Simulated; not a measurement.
All numbers below come from DFT PBE, scalar-relativistic, plane waves, PAW. Settings: cutoff 420 eV, Γ-centred meshes spaced at most about 0.3 Å⁻¹, and about 0.25 Å⁻¹ or finer for metals (2π included), Gaussian smearing. No spin polarisation.

Temperature and zero-point effects are left out.

Compare these two cells of Ni2Te2O, each relaxed at this level.

A.

```
CELL_PARAMETERS angstrom
3.93535 0.00000 0.00000
0.00000 3.93535 0.00000
0.00000 0.00000 6.85380
ATOMIC_POSITIONS crystal
Ni 0.00000 0.50000 0.00000
Ni 0.50000 0.00000 0.00000
Te 0.00000 0.00000 0.74232
Te 0.00000 0.00000 0.25768
O 0.50000 0.50000 0.00000
```

B.

```
CELL_PARAMETERS angstrom
1.70770 0.98594 9.21841
-1.70770 0.98594 9.21841
0.00000 -1.97189 9.21841
ATOMIC_POSITIONS crystal
Ni 0.62717 0.62717 0.62717
Ni 0.37283 0.37283 0.37283
Te 0.76157 0.76157 0.76157
Te 0.23843 0.23843 0.23843
O 0.00000 0.00000 0.00000
```

Question: Which would you expect to be lower, and how large is the difference?

Answer: A is lower, by 79 meV/atom. A has space group P4/mmm (No. 123), 21.2 Å³/atom and no gap on its mesh; B has space group R-3m (No. 166), 18.6 Å³/atom and no gap. Counting O or Te atoms around Ni (for each partner element, those within 1.25 times its shortest distance or 1.15 times the sum of covalent radii, where it is the nearest in units of that sum or under 1.3; a plus sign parts groups by distance over the sum of covalent radii), A has Ni 6 and B has Ni 3+3. In A, around Ni lie 2 O at 1.97 Å and 4 Te at 2.64 Å; around Te lie 4 Ni at 2.64 Å; O is surrounded by 4 Ni at 1.97 Å. In B, around Ni lie 3 O at 2.25 Å and 3 Te at 2.50 Å; around Te lie 3 Ni at 2.50 Å; O is surrounded by 6 Ni at 2.25 Å. Both come from invented guesses. The lowest form computed isn't among them: it has space group I4/mmm (No. 139), 17.7 Å³/atom and lies 26 meV/atom below the best shown.

No dispersion correction is applied, so the spacing and binding between layers, chains or molecules are poorly described (R-3m), and this can change margins and order among such cells. These runs have no spin–orbit coupling, which can matter for Te. A magnetic state wasn't ruled out in cells without spin, among them P4/mmm, R-3m. No Hubbard U is applied to the 3d shell of Ni. Cells relaxed within their symmetry can be saddle points. Some types were kept out of the candidates beforehand, so the set may lack a known form.
